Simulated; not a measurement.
All numbers below come from DFT PBE, scalar-relativistic, plane waves, PAW. Settings: cutoff 420 eV, Γ-centred meshes spaced at most about 0.3 Å⁻¹, and about 0.25 Å⁻¹ or finer for metals (2π included), Gaussian smearing. Cells run with spin keep no moment; the others have no spin polarisation.

Each guess is relaxed in cell and atoms at zero pressure, on a coarse mesh first where it starts far from rest and then on a converged one. The steps can't lower the symmetry of the start, but it can rise. Energies are static (0 K, no zero-point motion).

Two unrelaxed guesses for B2Ru3:

Guess 1.

```cif
data_structure
_symmetry_space_group_name_H-M 'P4mm'
_symmetry_Int_Tables_number 99
_cell_length_a 3.0216
_cell_length_b 3.0216
_cell_length_c 6.5512
_cell_angle_alpha 90.000
_cell_angle_beta 90.000
_cell_angle_gamma 90.000
_cell_volume 59.81
loop_
_atom_site_label
_atom_site_type_symbol
_atom_site_symmetry_multiplicity
_atom_site_Wyckoff_symbol
_atom_site_fract_x
_atom_site_fract_y
_atom_site_fract_z
_atom_site_occupancy
B1 B 2 c 0.00000 0.50000 0.82174 1
Ru1 Ru 2 c 0.00000 0.50000 0.36259 1
Ru2 Ru 1 a 0.00000 0.00000 0.53690 1
```

Guess 2.

```cif
data_structure
_symmetry_space_group_name_H-M 'P-3m1'
_symmetry_Int_Tables_number 164
_cell_length_a 3.6170
_cell_length_b 3.6170
_cell_length_c 4.3871
_cell_angle_alpha 90.000
_cell_angle_beta 90.000
_cell_angle_gamma 120.000
_cell_volume 49.71
loop_
_atom_site_label
_atom_site_type_symbol
_atom_site_symmetry_multiplicity
_atom_site_Wyckoff_symbol
_atom_site_fract_x
_atom_site_fract_y
_atom_site_fract_z
_atom_site_occupancy
B1 B 2 d 0.66667 0.33333 0.85756 1
Ru1 Ru 2 d 0.66667 0.33333 0.36004 1
Ru2 Ru 1 a 0.00000 0.00000 0.00000 1
```

Question: Which guess leads to the lower structure, and by how much?

Answer: Guess 2 ends lower, by 0.60 eV/atom. Guess 1: P4mm at 12.0 Å³/atom → P4/mmm at 13.3 Å³/atom; Guess 2: P-3m1 at 9.9 Å³/atom → P-3m1 at 11.1 Å³/atom. Counting B atoms around Ru (those within 1.25 times the shortest such distance or 1.15 times the sum of covalent radii, 1.27 where that leaves under three; a slash parts the counts of unlike sites), the end of guess 1 has Ru 2/4 and the end of guess 2 has Ru 3/6. End of guess 1. Conventional cell: a = 4.027 Å, c = 4.109 Å. B is surrounded by 4 Ru at 2.01–2.05 Å; Ru on a site of symmetry mmm has 2 B at 2.05 Å; Ru on a site of symmetry 4/mmm has 4 B at 2.01 Å. End of guess 2. Conventional cell: a = 2.914 Å, c = 7.541 Å. B has 6 Ru at 2.12–2.20 Å; Ru on a site of symmetry 3m is surrounded by 3 B at 2.12 Å; Ru on a site of symmetry -3m is surrounded by 6 B at 2.20 Å.

Cells without such a test can be saddle points. Shaken at random and relaxed again, the end of guess 2 came back.
